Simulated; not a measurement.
An input:

```yaml
crystal:
  lattice:
    - [0.0, 4.3282440057, 4.3282440057]
    - [4.3282440057, 0.0, 4.3282440057]
    - [4.3282440057, 4.3282440057, 0.0]
  atoms:
    - { symbol: Ca, position: [0.125, 0.125, 0.125] }
    - { symbol: Ca, position: [0.875, 0.875, 0.875] }
hamiltonian:
  xc: blyp
  pseudopotentials:
    kind: paw
    paw:
      Ca: "pseudopotentials/Ca.paw"
basis:
  ecutwfc: 420
  fft_grid_basis: typed
kpoints:
  mp_grid: { grid: [7, 7, 7], shift: [0, 0, 0] }
magnetization:
  spin_polarized: false
scf:
  occupations: { method: fermi_dirac, width: 0.1 }
  lower_state_search: "off"
output:
  stress: true
  write_density: true
  write_potential: true
  elf: true
  volumetric_format: npy
```

Output

```
Engine: dft, aarch64-unknown-linux-gnu
Pseudopotentials: kind: paw
Pseudopotential: Ca, paw, valence charge 10, recommended cutoff 420 eV (normal) 
Functional definition: BLYP
  parameter beta = 0.0042
  parameter a = 0.04918
  parameter b = 0.132
  parameter c = 0.2533
  parameter d = 0.349
  exchange = b88_x(beta = beta)
  correlation = lyp_c(a = a, b = b, c = c, d = d)
Crystal: 2 atoms, lattice volume = 162.168 Å³
Basis set: ecut = 420 eV, 3143 PW (Γ), exchange–correlation on 90×90×90 points (8 copies of the dense FFT grid, shifted against one another)
Bands: 14, of which v1, the nominal top of the filled ones, is band 10 counted from 1 (9 counted from 0)
Symmetry: 48 space group operations
Space group: Fd-3m (ITA 227), of the structure as read, at distance tolerance 5.5e-5 Å
k-points: 20 of 343
Non-local potential: Ca, projectors of the file, l = 0: 3, l = 1: 2, l = 2: 2
PAW form: soft (Blöchl's): semilocal exchange-correlation on the pseudo side does not see the compensation charge
PAW frozen core: Ca, regenerated for the run's functional, and the local potential with it (the file was generated under x = pbe(κ = 0.804, μ = 0.2195149727645171), c = pbe(β = 0.06672455060314922))
PAW one-centre angular grid: Ca, 110 points (default); XC on 64 Gauss nodes
Initial density: superposition of atomic densities (neutral atoms: chi_scale 0, normalization atom), corrected by the library's trained network
Initial wavefunctions: pseudopotential atomic-orbital guess
Functional: x = b88, c = lyp
SCF iter   1: F=—  HF=-3643.759939 eV  |F-HF|=—  |Δ(HF+E_count)|=         —  Δρ=2.42e-3  dr2=1.14e-2  ethr=1.77e-3  ⟨swp⟩=7.8  Hψ=4230  notcnv=0
automatic band count: the SCF goes on with 18 bands, as 14 were too few: the levels above may hold too much charge
SCF iter   2: F=—  HF=-3643.762891 eV  |F-HF|=—  |Δ(HF+E_count)|=   2.95e-3  Δρ=6.72e-4  dr2=3.00e-3  ethr=5.70e-5  ⟨swp⟩=2.0  Hψ=726  notcnv=0
SCF iter   3: F=—  HF=-3643.762667 eV  |F-HF|=—  |Δ(HF+E_count)|=   2.24e-4  Δρ=2.82e-4  dr2=1.04e-4  ethr=1.50e-5  ⟨swp⟩=2.0  Hψ=407  notcnv=0
SCF iter   4: F=—  HF=-3643.762716 eV  |F-HF|=—  |Δ(HF+E_count)|=   4.88e-5  Δρ=8.10e-5  dr2=1.34e-5  ethr=5.20e-7  ⟨swp⟩=2.1  Hψ=624  notcnv=0
SCF iter   5: F=—  HF=-3643.762773 eV  |F-HF|=—  |Δ(HF+E_count)|=   5.66e-5  Δρ=2.85e-5  dr2=2.99e-6  ethr=6.69e-8  ⟨swp⟩=2.1  Hψ=632  notcnv=0
SCF iter   6: F=—  HF=-3643.762774 eV  |F-HF|=—  |Δ(HF+E_count)|=   1.48e-6  Δρ=1.00e-5  dr2=4.21e-7  ethr=1.49e-8  ⟨swp⟩=2.0  Hψ=408  notcnv=0
SCF iter   7: F=-3643.762774 eV  HF=-3643.762774 eV  |F-HF|=1.93e-9  |Δ(HF+E_count)|=   1.31e-7  Δρ=2.09e-6  dr2=1.94e-8  ethr=5.00e-10  ⟨swp⟩=10.4  Hψ=2402  notcnv=0
SCF 1 converged in 7 iterations: F = -3643.762774 eV  dr2 = 1.94e-8
SCF converged after 7 iterations
Free energy (F): -3643.762774 eV
Harris-Foulkes:  -3643.762774 eV  (|F-HF|=1.93e-9)
Internal energy: -3643.652298 eV  (E = F + TS)
E sigma→0 (E₀):  -3643.707536 eV
Entropy (-TS):   -0.110477 eV (-55.238 meV/atom)
Fermi energy:    1.940677 eV
--- Per-component energies (eV) ---
  E_band       = -427.795562
  E_kinetic    = 547.409825
  E_local      = -2208.623149  (includes V_loc(G=0)·N_el)
  E_nonlocal   = 129.474270
  E_hartree    = 782.083566
  E_xc         = -266.367294
  E_vxc        = -330.940588  (∫ρ·V_xc dr)
  E_paw        = -1731.597467  (= ΣΔE_a)
  E_vpaw       = -129.276830  (= ΣTr[D̂ρ^β])
  E_aug_tail   = -0.000011  (compensation charges beyond the density's cutoff)
  E_ewald      = -896.067574
  E_core_change = 0.035537  (= ΣΔE_core)
  E_smearing   = -0.110477  (= −TS)
  E_closure    = -0.000000  (closes the sum)
  Σ components = -3643.762774   (vs F -3643.762774, Δ=0.00e0)
--- Stress (GPa, compression-positive) ---
        0.507474      -0.000000       0.000000
        0.000000       0.507474      -0.000000
       -0.000000      -0.000000       0.507474
  P = ⅓ Tr σ = 0.5075 GPa (5.075 kbar)
--- Band table (eV; the first three rows and the last of 20) ---
  k-point 0: bands = ["-41.1564", "-41.1409", "-22.2077", "-22.2077", "-22.2077", "-22.1500", "-22.1500", "-22.1500", "-1.0407", "2.4579", "2.4579", "2.4579", "2.7004", "2.7004", "3.2393", "3.2393", "3.2393", "4.4866"]
  k-point 1: bands = ["-41.1558", "-41.1415", "-22.2087", "-22.2087", "-22.2070", "-22.1508", "-22.1490", "-22.1490", "-0.9191", "2.3386", "2.4611", "2.4611", "2.7261", "2.7261", "3.0450", "3.2502", "3.2502", "4.4698"]
  k-point 2: bands = ["-41.1544", "-41.1429", "-22.2110", "-22.2110", "-22.2055", "-22.1526", "-22.1468", "-22.1468", "-0.5738", "1.8899", "2.4894", "2.4894", "2.7243", "2.7305", "2.7305", "3.3399", "3.3399", "4.3951"]
  k-point 19: bands = ["-41.1497", "-41.1476", "-22.2187", "-22.2169", "-22.1848", "-22.1734", "-22.1409", "-22.1393", "0.6136", "1.0536", "1.9147", "2.1692", "2.6409", "2.6537", "2.9566", "3.2798", "3.7820", "4.0377"]
```

Cost: the BLYP equation of state behind this (2 atoms in its input) took 2.4 s of wall time on 2 threads (processor not recorded). The program was a development build.
